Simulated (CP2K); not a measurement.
**ZrS2 at PBE/SZV: moving one setting at a time**

Aim: start from a run with usual settings and see what each changed setting does to the results.

Method: PBE/SZV, atoms fixed, no spin polarisation, in CP2K 2026.2.

## 1. The starting structure

Symmetry: R3m, No. 160, trigonal system. The conventional cell has a = 3.565 Å, b = 3.565 Å, c = 18.518 Å, α = 90.00°, β = 90.00°, γ = 120.00°. Around Zr (site symmetry 3m) lie 6 S at 2.58 to 2.59 Å. S (site symmetry 3m) has 3 Zr at 2.59 Å as nearest neighbours. S (site symmetry 3m) is surrounded by 3 Zr at 2.58 Å.

Coordinates:

```cif
data_structure
_symmetry_space_group_name_H-M 'P 1'
_symmetry_Int_Tables_number 1
_cell_length_a 6.5069
_cell_length_b 6.5069
_cell_length_c 6.5069
_cell_angle_alpha 31.796
_cell_angle_beta 31.796
_cell_angle_gamma 31.796
_cell_volume 67.93
loop_
_atom_site_label
_atom_site_type_symbol
_atom_site_fract_x
_atom_site_fract_y
_atom_site_fract_z
_atom_site_occupancy
Zr1 Zr 0.99988 0.99988 0.99988 1
S1 S 0.41789 0.41789 0.41789 1
S2 S 0.24889 0.24889 0.24889 1
```

The structure type (3R (MoS2) bulk) is imposed and need not be the compound's stable one.

## 2. The reference run

A small atomic basis brings errors of its own in gap and pressure, and the grid adds noise to the pressure.

Contents of run.inp:

```
&GLOBAL
 PROJECT run
 RUN_TYPE ENERGY_FORCE
 PRINT_LEVEL LOW
&END GLOBAL
&FORCE_EVAL
 METHOD QS
 STRESS_TENSOR ANALYTICAL
 &DFT
  BASIS_SET_FILE_NAME BASIS_MOLOPT
  POTENTIAL_FILE_NAME GTH_POTENTIALS
  &QS
   EXTRAPOLATION USE_GUESS
  &END QS
  &MGRID
   CUTOFF 350
   REL_CUTOFF 50
  &END MGRID
  &XC
   &XC_FUNCTIONAL PBE
   &END XC_FUNCTIONAL
  &END XC
  &KPOINTS
   SCHEME MONKHORST-PACK 5 5 5
   SYMMETRY F
   FULL_GRID F
  &END KPOINTS
  &SCF
   ADDED_MOS 9
   EPS_SCF 1e-6
   MAX_SCF 80
   &DIAGONALIZATION
   &END DIAGONALIZATION
   &MIXING
    METHOD BROYDEN_MIXING
    ALPHA 0.3
   &END MIXING
   &SMEAR
    METHOD FERMI_DIRAC
    ELECTRONIC_TEMPERATURE [K] 232
   &END SMEAR
   &PRINT
    &ITERATION_INFO
    &END ITERATION_INFO
   &END PRINT
  &END SCF
  &PRINT
   &BAND_STRUCTURE
    FILE_NAME bands.bs
    ADDED_MOS 6
    &KPOINT_SET
     UNITS B_VECTOR
     SPECIAL_POINT 0.00000000 0.00000000 0.00000000
     NPOINTS 0
    &END KPOINT_SET
    &KPOINT_SET
     UNITS B_VECTOR
     SPECIAL_POINT -0.50000000 -0.50000000 -0.50000000
     NPOINTS 0
    &END KPOINT_SET
    &KPOINT_SET
     UNITS B_VECTOR
     SPECIAL_POINT -0.50000000 -0.18519452 -0.81480548
     NPOINTS 0
    &END KPOINT_SET
    &KPOINT_SET
     UNITS B_VECTOR
     SPECIAL_POINT -0.18519452 0.18519452 -0.50000000
     NPOINTS 0
    &END KPOINT_SET
    &KPOINT_SET
     UNITS B_VECTOR
     SPECIAL_POINT 0.00000000 0.00000000 -0.50000000
     NPOINTS 0
    &END KPOINT_SET
    &KPOINT_SET
     UNITS B_VECTOR
     SPECIAL_POINT 0.00000000 0.34259726 -0.34259726
     NPOINTS 0
    &END KPOINT_SET
    &KPOINT_SET
     UNITS B_VECTOR
     SPECIAL_POINT -0.34259726 0.00000000 -0.65740274
     NPOINTS 0
    &END KPOINT_SET
    &KPOINT_SET
     UNITS B_VECTOR
     SPECIAL_POINT -0.50000000 0.00000000 -0.50000000
     NPOINTS 0
    &END KPOINT_SET
    &KPOINT_SET
     UNITS B_VECTOR
     SPECIAL_POINT 0.22395800 0.22395800 -0.41666700
     NPOINTS 0
    &END KPOINT_SET
    &KPOINT_SET
     UNITS B_VECTOR
     SPECIAL_POINT 0.00000000 0.00000000 -0.35000000
     NPOINTS 0
    &END KPOINT_SET
   &END BAND_STRUCTURE
  &END PRINT
 &END DFT
 &SUBSYS
  &CELL
   A 6.50685568 0.00000000 0.00000000
   B 5.53038458 3.42841321 0.00000000
   C 5.53038458 1.57514872 3.04514756
  &END CELL
  &COORD
   SCALED
   Zr -0.00011665 -0.00011665 -0.00011665
   S 0.41789239 0.41789239 0.41789239
   S 0.24889093 0.24889093 0.24889093
  &END COORD
  &KIND Zr
   BASIS_SET SZV-MOLOPT-SR-GTH
   POTENTIAL GTH-PBE
  &END KIND
  &KIND S
   BASIS_SET SZV-MOLOPT-SR-GTH
   POTENTIAL GTH-PBE
  &END KIND
 &END SUBSYS
 &PRINT
  &STRESS_TENSOR
  &END STRESS_TENSOR
  &FORCES
  &END FORCES
 &END PRINT
&END FORCE_EVAL
```

The run is started by

```sh
$ cp2k.psmp -i run.inp
```

Standard output (excerpt; [...] marks lines left out):

```text
[...]
 CP2K| version string:                                       CP2K version 2026.2
[...]
                             - Atoms:                                          3
[...]
                             - Spherical basis functions:                     18
[...]
 Number of electrons:                                                         24
[...]
     1 NoMix/Diag. 0.30E+00    0.5     1.22726686       -67.2655061453 -6.73E+01
[...]
    14 Broy./Diag. 0.30E+00    0.8     0.00000035       -67.3111320864  9.08E-06
  *** SCF run converged in    14 steps ***
[...]
  Overlap energy of the core charge distribution:               0.00000000000081
  Self energy of the core charge distribution:               -134.78814974727553
  Core Hamiltonian energy:                                     32.69096251875492
  Hartree energy:                                              45.71695936885641
  Exchange-correlation energy:                                -10.93075213592496
  Electronic entropic energy:                                  -0.00015209089545
  Fermi energy:                                                 0.29041690148354
  Total energy:                                               -67.31113208641480
  Total energy (extrapolated to T->0):                        -67.31105604096707
[...]
 ENERGY| Total FORCE_EVAL ( QS ) energy [hartree]            -67.311127642230502
 FORCES| Atomic forces [hartree/bohr]
 FORCES|   Atom     x               y               z               |f|
 FORCES|      1  7.47702876E-04  2.13060992E-04  1.29653815E-04   7.88203457E-04
 FORCES|      2 -1.69906611E-02 -4.83931833E-03 -2.94516976E-03   1.79102091E-02
 FORCES|      3  1.62447745E-02  4.62677465E-03  2.81583077E-03   1.71239203E-02
 FORCES| Sum     1.81628409E-06  5.17309003E-07  3.14832132E-07
 FORCES| Total atomic force                                       1.91457979E-06
 STRESS| Analytical stress tensor [bar]
 STRESS|                        x                   y                   z
 STRESS|      x       -6.27972904945E+04  -2.11981986768E+02  -1.28937149697E+02
 STRESS|      y       -2.11981986768E+02  -6.21139699197E+04  -3.65809711203E+01
 STRESS|      z       -1.28937149697E+02  -3.65809711203E+01  -6.20761107800E+04
 STRESS| 1/3 Trace                                            -6.23291237314E+04
 STRESS| Determinant                                          -2.42129491526E+14
[...]
```

It took 13 s on 2 threads of Arm Neoverse V2, shared host; peak memory 0.38 GiB.

No gap; pressure -6.2 GPa.

## 3. Change: EPS_SCF = 1e-9

run.inp: that of step 2 with these lines changed.

```diff
@@ -29,3 +29,3 @@
    ADDED_MOS 9
-   EPS_SCF 1e-6
+   EPS_SCF 1e-9
    MAX_SCF 80
```

The run is started by

```sh
$ cp2k.psmp -i run.inp
```

Standard output (excerpt; [...] marks lines left out):

```text
[...]
 CP2K| version string:                                       CP2K version 2026.2
[...]
                             - Atoms:                                          3
[...]
                             - Spherical basis functions:                     18
[...]
 Number of electrons:                                                         24
[...]
     1 NoMix/Diag. 0.30E+00    0.5     1.22726686       -67.2655061453 -6.73E+01
[...]
    23 Broy./Diag. 0.30E+00    0.8     6.4029E-10       -67.3111276406 -4.59E-09
  *** SCF run converged in    23 steps ***
[...]
  Overlap energy of the core charge distribution:               0.00000000000081
  Self energy of the core charge distribution:               -134.78814974727553
  Core Hamiltonian energy:                                     32.69096287001106
  Hartree energy:                                              45.71696111707593
  Exchange-correlation energy:                                -10.93074978910294
  Electronic entropic energy:                                  -0.00015209131012
  Fermi energy:                                                 0.29041650365634
  Total energy:                                               -67.31112764060083
  Total energy (extrapolated to T->0):                        -67.31105159494577
[...]
 ENERGY| Total FORCE_EVAL ( QS ) energy [hartree]            -67.311127642222573
 FORCES| Atomic forces [hartree/bohr]
 FORCES|   Atom     x               y               z               |f|
 FORCES|      1  7.47656626E-04  2.13047819E-04  1.29645798E-04   7.88154703E-04
 FORCES|      2 -1.69906609E-02 -4.83931826E-03 -2.94516971E-03   1.79102089E-02
 FORCES|      3  1.62448205E-02  4.62678775E-03  2.81583875E-03   1.71239688E-02
 FORCES| Sum     1.81628418E-06  5.17309036E-07  3.14832161E-07
 FORCES| Total atomic force                                       1.91457989E-06
 STRESS| Analytical stress tensor [bar]
 STRESS|                        x                   y                   z
 STRESS|      x       -6.27973053318E+04  -2.11923782161E+02  -1.28901726312E+02
 STRESS|      y       -2.11923782161E+02  -6.21141725377E+04  -3.65708816196E+01
 STRESS|      z       -1.28901726312E+02  -3.65708816196E+01  -6.20763238366E+04
 STRESS| 1/3 Trace                                            -6.23292672354E+04
 STRESS| Determinant                                          -2.42131171764E+14
[...]
```

It took 20 s on 2 threads of Arm Neoverse V2, shared host; peak memory 0.38 GiB.

Neither run has a gap; the energy moves by 0.0 meV/atom.

## 4. Change: ELECTRONIC_TEMPERATURE = 1000

run.inp: that of step 3 with these lines changed.

```diff
@@ -29,3 +29,3 @@
    ADDED_MOS 9
-   EPS_SCF 1e-9
+   EPS_SCF 1e-6
    MAX_SCF 80
@@ -39,3 +39,3 @@
     METHOD FERMI_DIRAC
-    ELECTRONIC_TEMPERATURE [K] 232
+    ELECTRONIC_TEMPERATURE [K] 1000
    &END SMEAR
```

The run is started by

```sh
$ cp2k.psmp -i run.inp
```

Standard output (excerpt; [...] marks lines left out):

```text
[...]
 CP2K| version string:                                       CP2K version 2026.2
[...]
                             - Atoms:                                          3
[...]
                             - Spherical basis functions:                     18
[...]
 Number of electrons:                                                         24
[...]
     1 NoMix/Diag. 0.30E+00    0.5     1.21642786       -67.2655061453 -6.73E+01
[...]
    14 Broy./Diag. 0.30E+00    0.8     0.00000036       -67.3119783545  7.24E-07
  *** SCF run converged in    14 steps ***
[...]
  Overlap energy of the core charge distribution:               0.00000000000081
  Self energy of the core charge distribution:               -134.78814974727553
  Core Hamiltonian energy:                                     32.69276437129174
  Hartree energy:                                              45.71566247351933
  Exchange-correlation energy:                                -10.93078494807729
  Electronic entropic energy:                                  -0.00147050578084
  Fermi energy:                                                 0.28901828936340
  Total energy:                                               -67.31197835454259
  Total energy (extrapolated to T->0):                        -67.31124310165217
[...]
 ENERGY| Total FORCE_EVAL ( QS ) energy [hartree]            -67.311976705564490
 FORCES| Atomic forces [hartree/bohr]
 FORCES|   Atom     x               y               z               |f|
 FORCES|      1  6.75150459E-04  1.92389491E-04  1.17064831E-04   7.11720474E-04
 FORCES|      2 -1.73401715E-02 -4.93886922E-03 -3.00575411E-03   1.82786360E-02
 FORCES|      3  1.66668422E-02  4.74699842E-03  2.88900495E-03   1.75688352E-02
 FORCES| Sum     1.82114659E-06  5.18693926E-07  3.15674986E-07
 FORCES| Total atomic force                                       1.91970544E-06
 STRESS| Analytical stress tensor [bar]
 STRESS|                        x                   y                   z
 STRESS|      x       -6.34487412011E+04  -5.61488552553E+02  -3.41663756654E+02
 STRESS|      y       -5.61488552553E+02  -6.16379330096E+04  -9.71664126669E+01
 STRESS|      z       -3.41663756654E+02  -9.71664126669E+01  -6.15373787331E+04
 STRESS| 1/3 Trace                                            -6.22080176479E+04
 STRESS| Determinant                                          -2.40636254201E+14
[...]
```

Wall time 13 s (2 threads of Arm Neoverse V2, shared host); peak memory 0.38 GiB.

Neither run has a gap; the energy moves by -7.7 meV/atom. At a high electronic temperature the free energy holds a large −TS term.

(Continued in part 2 of 2.)
